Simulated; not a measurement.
A relaxed cell of Sn₃GeO₈ is given with its symmetry left out. The cell was found from a structure generator's guess, not taken from experiment.

The calculation used DFT PBE, scalar-relativistic, plane waves, PAW. Cutoff 420 eV, Γ-centred mesh, Gaussian smearing, no spin polarisation.

```cif
data_structure
_symmetry_space_group_name_H-M 'P 1'
_symmetry_Int_Tables_number 1
_cell_length_a 4.7420
_cell_length_b 4.7420
_cell_length_c 6.3189
_cell_angle_alpha 90.000
_cell_angle_beta 90.000
_cell_angle_gamma 90.250
_cell_volume 142.09
loop_
_atom_site_label
_atom_site_type_symbol
_atom_site_fract_x
_atom_site_fract_y
_atom_site_fract_z
_atom_site_occupancy
Sn1 Sn 0.50000 0.50000 0.50000 1
Sn2 Sn 0.00000 0.00000 0.75649 1
Sn3 Sn 0.00000 0.00000 0.24351 1
Ge1 Ge 0.50000 0.50000 0.00000 1
O1 O 0.20720 0.20720 0.00000 1
O2 O 0.19233 0.19233 0.50000 1
O3 O 0.79280 0.79280 0.00000 1
O4 O 0.80767 0.80767 0.50000 1
O5 O 0.68720 0.31280 0.76598 1
O6 O 0.68720 0.31280 0.23402 1
O7 O 0.31280 0.68720 0.76598 1
O8 O 0.31280 0.68720 0.23402 1
```

The zero of energy is the elements' standard structures at the same level (O₂ as a molecule); no fitted shifts are applied. The references include grey tin.

(1) What space group does it have?

(2) How far does it lie from the elements in energy?

(3) Is it a metal?

## Answers

(1) Cmmm (No. 65), with Sn and Ge ordered on rutile sites. Conventional cell: a = 6.692 Å, b = 6.721 Å, c = 6.319 Å. Sn on a site of symmetry mmm has 6 O at 2.06–2.10 Å; Sn on a site of symmetry mm2 has 6 O at 2.07–2.10 Å; Ge has 6 O at 1.94–1.96 Å; around O on a site of symmetry 2mm lie 1 Ge at 1.96 Å and 2 Sn at 2.07 Å; 2 more sites not described.

(2) −1.579 eV/atom. A negative formation energy is needed for stability but isn't enough: competing phases decide.

(3) No, the gap on the 6×6×4 mesh is 0.63 eV.

The last run used a 6×6×4 mesh (in the run's order of axes) for its 12-atom cell and Gaussian smearing of 0.02 eV. Kohn–Sham gaps at this level usually fall short of measured ones. A later test with randomly moved atoms came back to the same energy, though modes that don't fit the test's cell weren't probed.

Wall times with 12 atoms in the input, where recorded: PBE single point, 1.1 s; PBE cell relaxation, 4.3 s. They ran on 4 threads of AMD EPYC 9R45 (Zen 5). Launch command: `dft run input.yaml --threads 4 --pin off --max-ram 8192MiB --backend cpu --events-out ev --progress --plain --runs-dir out`. Each time covers all that its run computed. The hosts were shared, and the program was a development build.
